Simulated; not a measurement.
YSi (CrB-type structure)

The computed numbers are results of PBEsol, scalar-relativistic (no spin polarisation) in a plane-wave PAW code at 420 eV, Γ-centred 8×8×8 mesh, 0.05 eV Gaussian smearing; PAW files: the program's generated set soft_2.

```
Y Si
1.0
     2.11677   -5.23438    0.00000
     2.11677    5.23438    0.00000
     0.00000    0.00000    3.80005
Y Si
2 2
Direct
  0.85926 0.14074 0.25000
  0.14074 0.85926 0.75000
  0.57599 0.42401 0.25000
  0.42401 0.57599 0.75000
```

The start was a prototype's sites filled with these elements, not a measured cell.

The cell is relaxed to zero pressure at this level.

The cell has space group Cmcm (read at 0.01 Å). In it the stress is 0.03, 0.01, -0.01, 0.00, 0.00, 0.00 GPa and the largest force component 0.008 eV/Å. Each change below starts from this cell, without further relaxation. Stress is in GPa, positive in compression, in the order xx, yy, zz, yz, xz, xy; energies are counted from the cell above and are free energies with the smearing's entropy, which match forces and stress in a metal.

Task: What happens when atom 1 (Y) is moved by 0.02 Å along y?

Result: The energy changes by 1.7 meV per cell, and the force on it along the shift is -0.158 eV/Å (−F/u = 7.90 eV/Å²). Stress: -0.07, 0.04, -0.08, 0.00, 0.00, 0.00.
| atom | Fx (eV/Å) | Fy | Fz |
| --- | --- | --- | --- |
| Y1 | 0.000 | -0.158 | 0.000 |
| Y2 | 0.000 | 0.072 | 0.000 |
| Si3 | 0.000 | 0.074 | 0.000 |
| Si4 | 0.000 | 0.013 | 0.000 |

Task: What stress follows from an engineering strain of -2 % in xy, atoms carried along?

Result: 0.08, 0.05, 0.01, 0.00, 0.00, 1.35 GPa; the energy changes by 7.1 meV per cell.
| atom | Fx (eV/Å) | Fy | Fz |
| --- | --- | --- | --- |
| Y1 | 0.076 | -0.005 | 0.000 |
| Y2 | -0.076 | 0.005 | 0.000 |
| Si3 | 0.011 | -0.002 | 0.000 |
| Si4 | -0.011 | 0.002 | 0.000 |
The change of the stress over the strain gives a clamped-atom stiffness of about 68 GPa for this component.
In a harmonic crystal the energy would rise by V(½Cε² − σ₀ε), with σ₀ the stress of the unstrained cell, = 7.1 meV, which matches.

Run times: 3 timed runs behind this (PBEsol single point; inputs of 4 atoms) needed 7.1 to 23 s of wall time each, on 4 threads (processor not recorded). Launch command: `dft run input.yaml --threads 4 --pin off --max-ram 4096MiB --backend cpu --events-out ev --progress --plain --runs-dir out`. The program was a development build.
